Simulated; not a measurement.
Structure: YOF (PbFCl type), at its r2SCAN minimum. O is surrounded by 4 Y at 2.22 Å; Y is surrounded by 1 F at 2.21 Å and 4 O at 2.22 Å; F is surrounded by 1 Y at 2.21 Å.

Space group P4/nmm:1 (No. 129). a = 3.866 Å, b = 3.866 Å, c = 5.495 Å, α = 90.00°, β = 90.00°, γ = 90.00°

| atom | site | symmetry | x | y | z |
| --- | --- | --- | --- | --- | --- |
| O | 2a | -4m2 | 0.5000 | 0.5000 | 0.0000 |
| Y | 2c | 4mm | 0.5000 | 0.0000 | 0.8029 |
| F | 2c | 4mm | 0.5000 | 0.0000 | 0.4012 |

The questions ask for values computed with a PAW code on this geometry. Spin-unpolarised throughout. Whether this structure exists isn't addressed.

Given (6×6×6 mesh): With r2SCAN the valence top lies at A–Z (0.51 of the way from A) and the conduction bottom at Γ, 5.46 eV higher; the smallest vertical gap, at Γ, is 5.71 eV.

**Question.** What does LDA give for the gap (6×6×6 mesh)?

**Answer.** The LDA gap is indirect, 4.60 eV (A–Z (0.51 of the way from A) to Γ), below the direct gap of 4.86 eV at Γ. The gap differs by -0.86 eV from r2SCAN's.

**Question.** What does PBE give for the gap (6×6×6 mesh)?

**Answer.** The PBE gap is indirect, 4.93 eV (A–Z (0.50 of the way from A) to Γ), below the direct gap of 5.18 eV at Γ. The gap differs by -0.53 eV from r2SCAN's.

**Question.** How does the gap change from r2SCAN to Hartree-Fock (4×4×4)?

**Answer.** With Hartree-Fock the valence top lies at A–Z (0.50 of the way from A) and the conduction bottom at Γ, 14.42 eV higher; the smallest vertical gap, at Γ, is 14.70 eV. The gap differs by +8.96 eV from r2SCAN's.

**Question.** How strongly does the crystal screen a field with clamped ions (PBE)?

**Answer.** ε∞: 3.50 along x and y, 3.14 along z. Born charges, averaged over directions: O -2.27, Y +3.61, F -1.33 e. The program notes that the ground state's band table doesn't vouch for all the bands that the response reads.

**Question.** What fraction of exact exchange does the dielectric-dependent hybrid take (1/ε∞ of PBE, averaged over directions)?

**Answer.** 0.296.

Where an edge lies off the special points, it is a point of the mesh or the k point where a search put PBE's edge or least direct gap, reused for the other functionals, whose own edges may lie a little apart; PBE's own value is read along its path and can be a few hundredths of an eV high.

The meshes of the hybrids are coarse, so their gaps aren't converged to the digits shown.

Timing: 8 timed runs behind this (inputs of 6 atoms) needed 2.3 s to 2.9 min of wall time each (median 25 s), on 2 threads of AMD EPYC 7R13 (Zen 3), plus one NVIDIA H100 GPU for 3 of the runs. For example: LDA single point, 2.3 s on 2 threads; PBE band structure, 3.6 s on 2 threads; r2SCAN single point, 5.4 s on 2 threads; PBE relaxation, 18 s on 2 threads; r2SCAN relaxation, 32 s on 2 threads. Each time covers all that its run computed. The hosts were shared with other jobs. The program was a development build.
